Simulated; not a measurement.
In2GaN3: balancing the decomposition

Method: DFT PBE, scalar-relativistic, plane waves, PAW. All cells share a 420 eV cutoff and Γ-centred k meshes spaced at most about 0.3 Å⁻¹ (about 0.25 or finer for metals, 2π included). No spin polarisation.

Formation energies are uncorrected and refer to the elements' standard structures at the same level (N₂ as a molecule).

Temperature and zero-point effects are left out.

A trial structure of In2GaN3 (reached from: In and Ga ordered on zinc blende sites; relaxed: space group I-4m2 (No. 119), a = 3.439 Å, c = 14.749 Å) has a formation energy of -0.019 eV/atom. At its composition the lowest mixture among the elements and 8 reference phases computed alike (others may be missing) consists of these:

```tsv
phase	source	ΔE_f (eV/atom)
In (solid)	element	-0.002
N2 (gas)	element	0.000
GaN (P6_3mc)	Materials Project	-0.443
```

The lowest database cell of In (-0.002) lies slightly below the reference, hence the non-zero entry.

Question: Write the balanced decomposition and find its energy per atom, per formula unit and per mole of formula units.

Answer: Balancing In, Ga and N gives In2GaN3 → 2 In + N2 + GaN. The left side holds 6 atoms, and the products take 2/6 (In), 2/6 (N2) and 2/6 (GaN) of them. The mixture therefore lies at 2/6 × (-0.002) + 2/6 × (0.000) + 2/6 × (-0.443) = -0.148 eV/atom. The reaction energy is -0.148 − (-0.019) = -0.129 eV/atom. Times 6 atoms that is -0.774 eV per In2GaN3, and times 96.485 it is -75 kJ per mole of In2GaN3. Decomposition is downhill, so the trial structure is unstable against this mixture. Entropy of the gas would favour the products further at finite temperature.
